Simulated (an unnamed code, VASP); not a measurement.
# Cross-check of InGaAs2 between VASP and the unnamed code, part 2 of 2

One calculation is typed for both programs; each brings its own data sets. How far apart do they land? The cell is generated by rule, not measured, and may not be a known phase. The cell is taken from a series of runs on this material, whose earlier steps may have relaxed, scaled, displaced or heated it; both programs get it as it stands.

VASP 6.6.1 and the unnamed code.

So far. Step 5 (VASP: single point, LDA, pair 2): The run ends at a pressure of 0.19 GPa, with forces up to 0.0041 eV/Å.

The structure was built from a prototype and need not be the compound's stable phase.

## 6. The unnamed code: single point, LDA, pair 2

Level of this step: the unnamed code beside VASP: Kohn-Sham DFT, plane waves, LDA (unnamed code).

The same cell, functional (in two slightly different forms), mesh and smearing now go to the unnamed code, which takes its cutoff from its data sets.

The cell is taken from a series of runs on this material, whose earlier steps may have relaxed, scaled, displaced or heated it; both programs get it as it stands.

The input, input.yaml:

```yaml
crystal:
  lattice:
    - [4.1082578285, 0.0, 0.0]
    - [0.0, 4.1079980128, 0.0]
    - [0.0, 0.0, 11.675547253]
  atoms:
    - { symbol: In, position: [0.0, 0.0, 0.0657742334] }
    - { symbol: As, position: [0.5, 0.0, 0.1997424418] }
    - { symbol: In, position: [0.5, 0.5, 0.3337288769] }
    - { symbol: As, position: [0.0, 0.5, 0.4687799813] }
    - { symbol: Ga, position: [0.0, 0.0, 0.5836899621] }
    - { symbol: As, position: [0.5, 0.0, 0.6997539084] }
    - { symbol: Ga, position: [0.5, 0.5, 0.8158145863] }
    - { symbol: As, position: [0.0, 0.5, 0.9307231993] }
kpoints:
  mp_grid: { grid: [6, 6, 2] }
  band_path:
    path:
      - [[0.0, 0.0, 0.0], [0.5, 0.0, 0.0], [0.5, 0.5, 0.0], [0.0, 0.5, 0.0], [0.0, 0.0, 0.0], [0.0, 0.0, 0.5], [0.5, 0.0, 0.5], [0.5, 0.5, 0.5], [0.0, 0.5, 0.5], [0.0, 0.0, 0.5]]
      - [[0.5, 0.0, 0.0], [0.5, 0.0, 0.5]]
      - [[0.0, 0.5, 0.0], [0.0, 0.5, 0.5]]
      - [[0.5, 0.5, 0.0], [0.5, 0.5, 0.5]]
    npoints: 10
hamiltonian:
  xc: lda
scf:
  occupations: { method: fermi_dirac, width: 0.02 }
  n_extra_bands: 6
output:
  eigenvalues: true
  forces: true
  stress: true
  write_density: true
  write_potential: true
  elf: true
  volumetric_format: npy
```

Started as:

```console
$ dft run input.yaml --threads 3 --pin off --max-ram 92160MiB --backend cuda --devices 1 --max-vram 13GiB --events-out ev --progress --plain --runs-dir out
```

Numbers of over 12 decimals in the logs are rounded to 6 here.

The program printed:

```text
[...]
GPUs: using 1 of 1 available (devices: 1).
[...]
GPU FFT provider: cuFFT
GPU libraries: cuBLAS 13.8.2, cuFFT 12.4.0, cuSOLVER 12.3.4
Crystal: 8 atoms, lattice volume = 197.045 Å³
Basis set: ecut = 420 eV, 3887 PW (Γ)
Bands: 62, of which v1, the nominal top of the filled ones, is band 56 counted from 1 (55 counted from 0)
Symmetry: 4 space group operations
[...]
k-point 0: bands = [... 52 lower, 6.4937, 7.8805, 7.8815, 8.0060, 8.0064, 9.1959, 9.3237, 10.1125, ... 2 higher]
  k-point 1: bands = [... 52 lower, 7.2131, 7.2133, 7.5526, 7.5533, 9.1361, 9.2148, 9.9055, 9.9125, ... 2 higher]
  k-point 2: bands = [... 52 lower, 6.4091, 6.6143, 7.3269, 7.9000, 9.3913, 9.5157, 10.2250, 10.5105, ... 2 higher]
  k-point 31: bands = [... 52 lower, 5.1166, 5.1247, 5.1247, 5.1276, 10.2667, 10.2959, 10.3891, 10.4399, ... 2 higher]
[key lines of the parts left out:]
SCF converged after 7 iterations
Free energy (F): -37424.888840 eV
Fermi energy:    8.007089 eV
P = ⅓ Tr σ = -0.0124 GPa (-0.124 kbar)
```

Run time: 19 s. Hardware: 1 × NVIDIA H100 80GB HBM3 (shared by up to 6 runs) with 3 threads of AMD EPYC 7R13 (Zen 3), shared host; peak memory 1.1 GiB.

## 7. Comparison

What differs besides the data sets and the points named for the pairs above, as far as they apply: the data sets hold 112 valence electrons in the unnamed code (on its default PAW (the set named soft_2) files) and 72 in VASP. Total energies have different zeros and are not compared.

Compared:

```
      quantity  unnamed  VASP  difference
pressure (GPa)   -0.01  0.19       -0.20
```

The largest component of a force difference here is 4 meV/Å.

## 8. The unnamed code: single point, LDA, pair 3

With cell and atoms fixed, the geometry can't cause a difference; cores, projectors, grids and the points listed under the comparison can. This pair takes another cell of the material, with 12 atoms against 8 for the pair before.

The cell is taken from a series of runs on this material, whose earlier steps may have relaxed, scaled, displaced or heated it; both programs get it as it stands.

input.yaml, the sections that differ from step 6:

```yaml
crystal:
  lattice:
    - [4.1082539928, 0.0, 0.0]
    - [0.0, 4.108179302, 0.0]
    - [0.0, 0.0, 17.5039159072]
  atoms:
    - { symbol: In, position: [0.0, 0.0, 0.04318077] }
    - { symbol: As, position: [0.5, 0.0, 0.1325275077] }
    - { symbol: In, position: [0.5, 0.5, 0.2219465809] }
    - { symbol: As, position: [0.0, 0.5, 0.3113628451] }
    - { symbol: In, position: [0.0, 0.0, 0.4007120461] }
    - { symbol: As, position: [0.5, 0.0, 0.4907468526] }
    - { symbol: Ga, position: [0.5, 0.5, 0.5673310134] }
    - { symbol: As, position: [0.0, 0.5, 0.6446773956] }
    - { symbol: Ga, position: [0.0, 0.0, 0.7219454976] }
    - { symbol: As, position: [0.5, 0.0, 0.7992115873] }
    - { symbol: Ga, position: [0.5, 0.5, 0.8765604187] }
    - { symbol: As, position: [0.0, 0.5, 0.9531428006] }
scf:
  occupations: { method: fermi_dirac, width: 0.02 }
  n_extra_bands: 8
# kpoints, hamiltonian, output: as in step 6
```

The program printed:

```text
[...]
k-point 0: bands = [... 80 lower, 7.1078, 7.8944, 7.8995, 8.0216, 8.0217, 9.0964, 9.1156, 9.6175, ... 4 higher]
  k-point 1: bands = [... 80 lower, 7.5575, 7.5576, 7.8323, 7.8325, 9.0910, 9.0959, 9.1401, 9.2559, ... 4 higher]
  k-point 2: bands = [... 80 lower, 7.0963, 7.1601, 7.3921, 7.9222, 9.3421, 9.5055, 9.6811, 9.7943, ... 4 higher]
  k-point 31: bands = [... 80 lower, 5.2178, 5.2321, 5.2321, 5.2889, 9.7510, 9.7511, 9.8745, 9.8745, ... 4 higher]
[key lines of the parts left out:]
SCF converged after 8 iterations
Free energy (F): -56137.339000 eV
Fermi energy:    8.022864 eV
P = ⅓ Tr σ = -0.0048 GPa (-0.048 kbar)
```

The job ended after 18 s (1 × NVIDIA H100 80GB HBM3 (shared by up to 6 runs) with 3 threads of AMD EPYC 7R13 (Zen 3), shared host; peak memory 1.3 GiB).

## 9. VASP: single point, LDA, pair 3

The same cell, functional (in two slightly different forms), mesh and smearing now go to VASP, with its own data sets.

The input, INCAR:

```
SYSTEM = InGaAs2
PREC = Accurate
ENCUT = 500
EDIFF = 1E-06
NELM = 120
ISMEAR = -1
SIGMA = 0.02
LREAL = .FALSE.
ALGO = Normal
GGA = PW92
NBANDS = 66
LORBIT = 11
LWAVE = .FALSE.
LCHARG = .FALSE.
ISIF = 2
LASPH = .TRUE.
GGA_COMPAT = .FALSE.
KPAR = 4
```

The input, POSCAR:

```
InGaAs2
1.0
    4.1082539928      0.0000000000      0.0000000000
    0.0000000000      4.1081793020      0.0000000000
    0.0000000000      0.0000000000     17.5039159072
In As Ga
3 6 3
Direct
    0.0000000000      0.0000000000      0.0431807700
    0.5000000000      0.5000000000      0.2219464081
    0.0000000000      0.0000000000      0.4007120461
    0.5000000000      0.0000000000      0.1325287394
    0.0000000000      0.5000000000      0.3113640768
    0.5000000000      0.0000000000      0.4907484341
    0.0000000000      0.5000000000      0.6446793122
    0.5000000000      0.0000000000      0.7992135039
    0.0000000000      0.5000000000      0.9531443820
    0.5000000000      0.5000000000      0.5673317054
    0.0000000000      0.0000000000      0.7219464081
    0.5000000000      0.5000000000      0.8765611107
```

The input, KPOINTS:

```
Automatic mesh
0
Gamma
6 6 2
0 0 0
```

Potentials, in the order of the species: In_d, As and Ga_d (LDA family, release 64).

Started as:

```console
$ mpirun -np 4 vasp_std
```

The program printed:

```text
[banner, memory and clock lines left out]
running    4 mpi-ranks, on    1 nodes
[...]
[... a notice as in an earlier step ...]

 LDA part: xc-table for (Slater(with rela. corr.)+PW92), standard interpolation
 POSCAR, INCAR and KPOINTS ok, starting setup
[...]
entering main loop
       N       E                     dE             d eps       ncg     rms          rms(c)
DAV:   1     0.110729039317E+04    0.11073E+04   -0.45556E+04  4424   0.206E+03
DAV:   2     0.156493026871E+03   -0.95080E+03   -0.92047E+03  4368   0.587E+02
DAV:   3    -0.406674559381E+02   -0.19716E+03   -0.18897E+03  4834   0.226E+02
DAV:   4    -0.566971407139E+02   -0.16030E+02   -0.15787E+02  5202   0.616E+01
[...]
DAV:  14    -0.556894579255E+02   -0.46115E-06   -0.11113E-05  5322   0.184E-02    0.272E-02
DAV:  15    -0.556894564911E+02    0.14343E-05   -0.20624E-06  3450   0.307E-02    0.559E-03
DAV:  16    -0.556894564635E+02    0.27636E-07   -0.15495E-06  3016   0.951E-03
   1 F= -.55689456E+02 E0= -.55689001E+02  d E =-.911878E-03
```

From OUTCAR (step 9):

```text
  Total        0.3479768      0.3525610      0.3475590      0.0000000      0.0000000      0.0000000
  in kB        1.8872043      1.9120664      1.8849387      0.0000000      0.0000000      0.0000000
  external PRESSURE =       1.8947365 kB  Pullay stress =       0.0000000 kB

 POSITION                                       TOTAL-FORCE (eV/Angst)
 -----------------------------------------------------------------------------------
      0.00000      0.00000      0.75583         0.000000      0.000000      0.001592
      2.05413      2.05409      3.88493         0.000000      0.000000      0.000367
      0.00000      0.00000      7.01403         0.000000      0.000000     -0.001274
      2.05413      0.00000      2.31977         0.000000      0.000000     -0.000486
      0.00000      2.05409      5.45009         0.000000      0.000000      0.000291
      2.05413      0.00000      8.59002         0.000000      0.000000     -0.003936
      0.00000      2.05409     11.28441         0.000000      0.000000     -0.000410
      2.05413      0.00000     13.98937         0.000000      0.000000      0.000254
      0.00000      2.05409     16.68376         0.000000      0.000000      0.003758
      2.05413      2.05409      9.93053         0.000000      0.000000      0.000090
      0.00000      0.00000     12.63689         0.000000      0.000000      0.000972
      2.05413      2.05409     15.34325         0.000000      0.000000     -0.001219
 -----------------------------------------------------------------------------------
    total drift:                                0.000000      0.000000     -0.000605

  FREE ENERGIE OF THE ION-ELECTRON SYSTEM (eV)
  ---------------------------------------------------
  free  energy   TOTEN  =       -55.6894564635 eV

  energy  without entropy=      -55.6885445852  energy(sigma->0) =      -55.68900052

[... 3 further parts left out ...]
[key lines of the parts left out:]
E-fermi :   4.3686
```

The run ends at a pressure of 0.19 GPa, with forces up to 0.0039 eV/Å.

## 10. Comparison

What differs besides the data sets and the points named for the pairs above, as far as they apply: the data sets hold 168 valence electrons in the unnamed code (on its default PAW (the set named soft_2) files) and 108 in VASP. Total energies have different zeros and are not compared.

Both answers:

```
      quantity  unnamed  VASP  difference
pressure (GPa)    0.00  0.19       -0.19
```

The largest component of a force difference here is 4 meV/Å.

## 11. Results

| Quantity | Value |
| --- | --- |
| difference in pressure (single point, LDA, pair 1) | -0.20 GPa |
| difference in pressure (single point, LDA, pair 2) | -0.20 GPa |
| difference in pressure (single point, LDA, pair 3) | -0.19 GPa |

What this shows: The difference in pressure is -0.20 GPa (single point, LDA, pair 2), within the 1 GPa picked in this series as the mark of a large difference. The data sets hold unlike numbers of valence electrons (56 in the unnamed code and 36 in VASP, 112 in the unnamed code and 72 in VASP and 168 in the unnamed code and 108 in VASP), so part of the differences may come from the potentials. 1 further pair of this series is not shown here. How closely two codes agree says nothing of how well the functional describes the real material.

[Lines on the potential files, build, host, timing and source positions are cut from VASP's logs without a mark.]

[Logs are printed without paths, hosts, clocks, repeated set-up lines and the standing remarks that a program may print on its own settings, such as how far it seeks lower states.]

[Hosts, paths, dates, database ids (printed as entryN), source tags and the programs' standing remarks are cut or masked in the printed files.]

[VASP runs that did not converge can be left out without a line of their own.]
